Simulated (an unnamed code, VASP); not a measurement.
# Two plane-wave programs on Al3GaN4

Contents of INCAR:

```
PREC = Accurate ; ENCUT = 520
EDIFF = 1E-6 ; ISMEAR = 0
SIGMA = 0.1 ; LREAL = F
LASPH = T ; NELM = 60
ALGO = Normal ; ISIF = 2
LWAVE = F ; LCHARG = F
GGA = PE ; NBANDS = 31
```

The input KPOINTS:

```
regular mesh
0
Gamma
  6 6 6
```

Contents of POSCAR:

```
Al3GaN4
1.0
   -2.2196201000      2.2196201000      4.4373781000
    2.2196201000     -2.2196201000      4.4373781000
    2.2196201000      2.2196201000     -4.4373781000
Al Ga N
3 1 4
Direct
    0.7500000000      0.2500000000      0.5000000000
    0.2500000000      0.7500000000      0.5000000000
    0.5000000000      0.5000000000      0.0000000000
    0.0000000000      0.0000000000      0.0000000000
    0.6150800000      0.1289350000      0.0000000000
    0.1289350000      0.6150800000      0.0000000000
    0.8710650000      0.8710650000      0.4861450000
    0.3849200000      0.3849200000      0.5138550000
```

Input for the unnamed code:

```yaml
crystal:
  lattice:
    - [-2.2196201, 2.2196201, 4.4373781]
    - [2.2196201, -2.2196201, 4.4373781]
    - [2.2196201, 2.2196201, -4.4373781]
  atoms:
    - { symbol: Al, position: [0.75, 0.25, 0.5] }
    - { symbol: Al, position: [0.25, 0.75, 0.5] }
    - { symbol: Al, position: [0.5, 0.5, 0.0] }
    - { symbol: Ga, position: [0.0, 0.0, 0.0] }
    - { symbol: "N", position: [0.61508, 0.128935, 0.0] }
    - { symbol: "N", position: [0.128935, 0.61508, 0.0] }
    - { symbol: "N", position: [0.871065, 0.871065, 0.486145] }
    - { symbol: "N", position: [0.38492, 0.38492, 0.513855] }
basis:
  ecutwfc: 420
kpoints:
  mp_grid: { grid: [6, 6, 6] }
hamiltonian:
  xc: pbe
scf:
  occupations: { method: gaussian, width: 0.1 }
  lower_state_search: "off"
output:
  forces: true
  stress: true
  eigenvalues: true
```

Alike in both runs: task single point; functional PBE; k mesh 6 × 6 × 6; occupations gaussian, width 0.1 eV; no spin polarisation.

```csv
,VASP,unnamed code
version,VASP 6.6.1,unnamed code
potentials or method,"VASP PAW PBE potentials, release 64 (Al, Ga_d, N)","scalar-relativistic, plane waves, PAW"
plane-wave cutoff (eV),520,420
valence electrons in the cell,42,42
```

The unnamed code gave:

* gap on the k mesh at the Fermi level (eV): 3.30
* least direct gap on the mesh (eV): 3.30
* pressure (GPa): 0.0
* rms of the force components (eV/Å): 0.000

**Question.** Which values does VASP return?

**Answer.** gap on the k mesh at the Fermi level (eV): 3.31; least direct gap on the mesh (eV): 3.31; pressure (GPa): -0.2; rms of the force components (eV/Å): 0.009.

Atom by atom the forces differ by 0.008 eV/Å (rms over components). With one functional, cell and mesh, what is left measures potentials, basis and numerics.

A k mesh can miss the band edges. A hybrid or GW would open this gap; PBE tends to underestimate it.

Run times:

- unnamed code: 2.4 s of wall time on 4 threads of an Intel Xeon Platinum 8488C (Sapphire Rapids), started by `dft run input.yaml --threads 4 --pin off --max-ram 8192MiB --backend cpu --events-out ev --progress --plain --runs-dir out`.

Each run was timed once on a shared host, so it is rough. A time includes anything else that the run computed. The unnamed code was a development build.
